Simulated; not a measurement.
All numbers below come from DFT PBE, scalar-relativistic, plane waves, PAW. All cells share a 420 eV cutoff and Γ-centred k meshes spaced at most about 0.3 Å⁻¹ (2π included). No spin polarisation.

Temperature and zero-point effects are left out.

Two forms of Zn2CdTe3 were relaxed alike.

A.

```
CELL_PARAMETERS angstrom
4.45723 0.00000 0.00000
-2.22862 3.86008 0.00000
0.00000 0.00000 22.11144
ATOMIC_POSITIONS crystal
Zn 0.33333 0.66667 0.00314
Zn 0.33333 0.66667 0.66327
Zn 0.66667 0.33333 0.16328
Zn 0.66667 0.33333 0.50314
Cd 0.33333 0.66667 0.33540
Cd 0.66667 0.33333 0.83540
Te 0.33333 0.66667 0.12461
Te 0.33333 0.66667 0.46427
Te 0.33333 0.66667 0.78431
Te 0.66667 0.33333 0.28431
Te 0.66667 0.33333 0.62461
Te 0.66667 0.33333 0.96427
```

B.

```
CELL_PARAMETERS angstrom
4.46729 0.00000 0.00000
-2.23365 3.86879 0.00000
0.00000 0.00000 11.00101
ATOMIC_POSITIONS crystal
Zn 0.00000 0.00000 0.00727
Zn 0.66667 0.33333 0.32716
Cd 0.33333 0.66667 0.66307
Te 0.00000 0.00000 0.76450
Te 0.33333 0.66667 0.40423
Te 0.66667 0.33333 0.08377
```

Task: Which is lower in energy, and by how much?

Result: B is lower, by 5 meV/atom. A has Zn and Cd ordered on wurtzite sites, space group P6_3mc (No. 186), 31.7 Å³/atom and a gap of 0.73 eV on its mesh; B has Zn and Cd ordered on zinc blende sites, space group P3m1 (No. 156), 31.7 Å³/atom and a gap of 0.71 eV. Counting Te atoms around Cd and Zn (those within 1.25 times the shortest such distance or 1.15 times the sum of covalent radii, 1.27 where that leaves under three), A and B both have Zn 4, Cd 4. Both come from invented guesses.

These runs have no spin–orbit coupling, which can matter for Te. Kohn–Sham gaps at this level usually fall short of measured ones. The missing spin–orbit coupling can work the other way here. Cells relaxed within their symmetry can be saddle points.
